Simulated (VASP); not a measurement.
# Settings for ZnS: change of the density on joining parts

ZnS, F-43m (no. 216), 2 atoms in the cell. PBE, change of the density when parts are joined; PAW potentials Zn, S (PBE set). VASP 6.6.1.

Wanted: electrons moved within 0.01 per cell; change half way within 0.002 e/Å³.

Parts: the Zn atoms and the rest.

The series start from Cutoff ENCUT (eV): 500; k mesh: 7 × 7 × 7; PREC: Accurate. Each series keeps the choices made before it, and each single choice may use up half of a tolerance. Times cover all steps of a run.

## Cutoff ENCUT (eV)

| Cutoff ENCUT (eV) | Electrons moved (per cell) | Change half way, largest deviation (e/Å³) | Time (s) |
|---|---|---|---|
| 300 | 0.473 | 0.0009 | 8.6 |
| 400 | 0.473 | 0.0005 | 15 |
| 500 | 0.473 | 0.0002 | 15 |
| 700 (reference) | 0.473 | 0.0000 | 25 |

Chosen: 300, the loosest value from which every tighter one stays within half of the tolerance.

## k mesh

| k mesh | Electrons moved (per cell) | Change half way, largest deviation (e/Å³) | Time (s) |
|---|---|---|---|
| 3 × 3 × 3 | 0.510 | 0.0029 | 6.8 |
| 5 × 5 × 5 | 0.477 | 0.0003 | 7.6 |
| 7 × 7 × 7 | 0.473 | 0.0000 | 8.6 |
| 9 × 9 × 9 | 0.473 | 0.0001 | 12 |
| 12 × 12 × 12 (reference) | 0.473 | 0.0000 | 16 |

Chosen: 5 × 5 × 5.

## PREC

| PREC | Electrons moved (per cell) | Change half way, largest deviation (e/Å³) | Time (s) |
|---|---|---|---|
| Accurate | 0.477 | 0.0000 | 7.6 |
| Normal | 0.477 | 0.0001 | 4.6 |
| Single | 0.477 | 0.0000 | 5.4 |

Chosen: Accurate; Normal would be accurate enough too and is faster here.

## All choices together

| Input | Electrons moved (per cell) | Change half way, largest deviation (e/Å³) | Time (s) |
|---|---|---|---|
| program defaults but ENCUT = 400, k points 0.5 per Å apart (naive) | 0.477 | 0.0003 | 4.4 |
| chosen settings | 0.477 | 0.0006 | 7.6 |
| reference settings throughout | 0.473 | 0.0000 | 59 |

The tolerance is met.

Values of the reference run: Change half way: 0.1053, 0.01333, -0.01699 e/Å³.

## The input

INCAR.step1:
```
PREC = Accurate
ENCUT = 300
EDIFF = 1E-6
ISMEAR = 0
SIGMA = 0.02
LASPH = T
LREAL = F
ALGO = Normal
NELM = 120
LWAVE = F
LCHARG = T
NBANDS = 16
KPAR = 2
GGA = PE
```

INCAR.step2, as INCAR.step1 but for:
```
- SIGMA = 0.02
- NBANDS = 16
+ SIGMA = 0.05
```

KPOINTS:
```
Automatic mesh
0
Gamma
  5 5 5
  0 0 0
```

POSCAR.step1:
```
ZnS
1.0
    0.0000000000      2.7020000000      2.7020000000
    2.7020000000      0.0000000000      2.7020000000
    2.7020000000      2.7020000000      0.0000000000
Zn S
1 1
Direct
    0.7500000000      0.7500000000      0.7500000000
    0.0000000000      0.0000000000      0.0000000000
```

POSCAR.step2:
```
Zn
1.0
    0.0000000000      2.7020000000      2.7020000000
    2.7020000000      0.0000000000      2.7020000000
    2.7020000000      2.7020000000      0.0000000000
Zn
1
Direct
    0.7500000000      0.7500000000      0.7500000000
```

POSCAR.step3:
```
S
1.0
    0.0000000000      2.7020000000      2.7020000000
    2.7020000000      0.0000000000      2.7020000000
    2.7020000000      2.7020000000      0.0000000000
S
1
Direct
    0.0000000000      0.0000000000      0.0000000000
```

Commands (each step's output is kept before the next begins):
```
cat potpaw_PBE.64/Zn/POTCAR potpaw_PBE.64/S/POTCAR > POTCAR
cp INCAR.step1 INCAR
cp POSCAR.step1 POSCAR
mpirun -np 2 vasp_std > vasp.out
cat potpaw_PBE.64/Zn/POTCAR > POTCAR
rm WAVECAR CHGCAR CHG
cp INCAR.step2 INCAR
cp POSCAR.step2 POSCAR
mpirun -np 2 vasp_std > vasp.out
cat potpaw_PBE.64/S/POTCAR > POTCAR
rm WAVECAR CHGCAR CHG
cp POSCAR.step3 POSCAR
mpirun -np 2 vasp_std > vasp.out
```

The naive input happens to agree within the tolerance here, in 4.4 s.

Limits: the parts are computed at the places that they have in the crystal, without relaxing.

The chosen input took VASP 6.6.1 7.6 s on 2 cores (Intel Xeon Platinum 8259CL @ 2.50GHz (Skylake/Cascade Lake)), a shared host.

## An input that fails: ENCUT = 300 for the parts alone (steps 2 and 3), whose density grids then differ from the whole's

It ends without the result that was asked for.

Changes against the starting input:
```
(steps 2 and 3)
- ENCUT = 500
+ ENCUT = 300
```
